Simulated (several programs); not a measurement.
# Many methods on one cell: CdO (4H polytype)

CdO, 4H polytype, relaxed with r2SCAN in the unnamed code, was computed with several methods. Space group P6_3mc (No. 186), hexagonal; a = 3.609 Å, c = 11.573 Å in the conventional setting, 16.32 Å³ an atom. Cd is surrounded by 4 O at 2.20–2.21 Å; Cd is surrounded by 4 O at 2.19–2.20 Å; O is surrounded by 4 Cd at 2.19–2.21 Å; O is surrounded by 4 Cd at 2.20 Å. No spin polarisation. The prototype was imposed, so other structures may be more stable.

```cif
data_structure
_symmetry_space_group_name_H-M 'P6_3mc'
_symmetry_Int_Tables_number 186
_cell_length_a 3.6094
_cell_length_b 3.6094
_cell_length_c 11.5728
_cell_angle_alpha 90.000
_cell_angle_beta 90.000
_cell_angle_gamma 120.000
_cell_volume 130.57
loop_
_atom_site_label
_atom_site_type_symbol
_atom_site_symmetry_multiplicity
_atom_site_Wyckoff_symbol
_atom_site_fract_x
_atom_site_fract_y
_atom_site_fract_z
_atom_site_occupancy
Cd1 Cd 2 a 0.00000 0.00000 0.99836 1
Cd2 Cd 2 b 0.33333 0.66667 0.24863 1
O1 O 2 a 0.00000 0.00000 0.18926 1
O2 O 2 b 0.33333 0.66667 0.43876 1
```

Gaps and times are for a single point on this cell; volume and bulk modulus come from each method's own relaxation or energy curve at fixed shape, which is too stiff where a cell has free coordinates or axes. Times are rough, from shared hosts (Arm Neoverse N1; Intel Xeon Platinum 8488C; NVIDIA H100 80GB HBM3), and each method has its own mesh and cell size. A double dagger marks a value from a curve with shape and coordinates held. PM6 (MOPAC), PM7 (MOPAC), GFN1-xTB (tblite), GFN2-xTB (tblite) treat a cluster of cells at its zone centre, which samples few k points: where these miss a band edge, the gap comes out too large for that reason alone. Gaps from k meshes are read at a limited set of points (mesh, symmetry points, PBE's band edges), so each method's own least gap may be somewhat smaller. xTB and the PM methods were fitted mostly to molecules, and can miss a solid's gap by electronvolts. Minimal bases can be far off for gaps. Times of the plane-wave ladder aren't listed, since it ran on unlike processors and cards. d marks a direct gap, i an indirect one (no mark: not told apart), a dash a value that wasn't computed or didn't pass its checks.

```csv
method,kind,gap (eV),own volume (Å³/atom),bulk modulus (GPa),atoms computed,processor time
PBEsol,semilocal,–,16.12,–,8,–
GFN1-xTB (tblite),tight binding,0.01,–,–,cluster,–
PM7 (MOPAC),semi-empirical,7.68,17.61‡,213‡,cluster,–
PM6 (MOPAC),semi-empirical,3.17,–,–,cluster,–
GFN2-xTB (tblite),tight binding,0,–,–,cluster,–
light PBE (260 eV and a coarse mesh),light plane-wave,0,–,–,8,14 s
LDA,semilocal,0,15.51,–,8,–
PBE/SZV (CP2K),small basis,0,17.71‡,89‡,8,–
PBE+SOC,semilocal,0.04 i,–,–,8,–
PBE,semilocal,0,16.92,92‡,8,–
PBE/DZVP (CP2K),small basis,0,17.22‡,88‡,8,–
r2SCAN,semilocal,0.10 d,16.32,108‡,8,–
HSE06,hybrid,1.04 d,–,–,8,–
PBE0,hybrid,1.68 d,–,–,8,–
```

Against HSE06 (1.04 eV) and with closed or daggered gaps left aside, the nearest gap at the points sampled is that of PBE0 (+0.64 eV) and the farthest that of PM7 (MOPAC) (+6.64 eV). HSE06 is only a yardstick of convenience, and nearness to it can be luck.

Volumes against r2SCAN's: PBEsol -1.3 %, LDA -5.0 %, PBE +3.7 %.

With PBE the bands overlap or touch, or nearly. Semilocal functionals can close a real gap, so this doesn't show a metal; small gaps of other methods may in turn close between the points read or with spin-orbit coupling, and the solid may be a semimetal.

Only the rows marked +SOC include spin-orbit coupling.
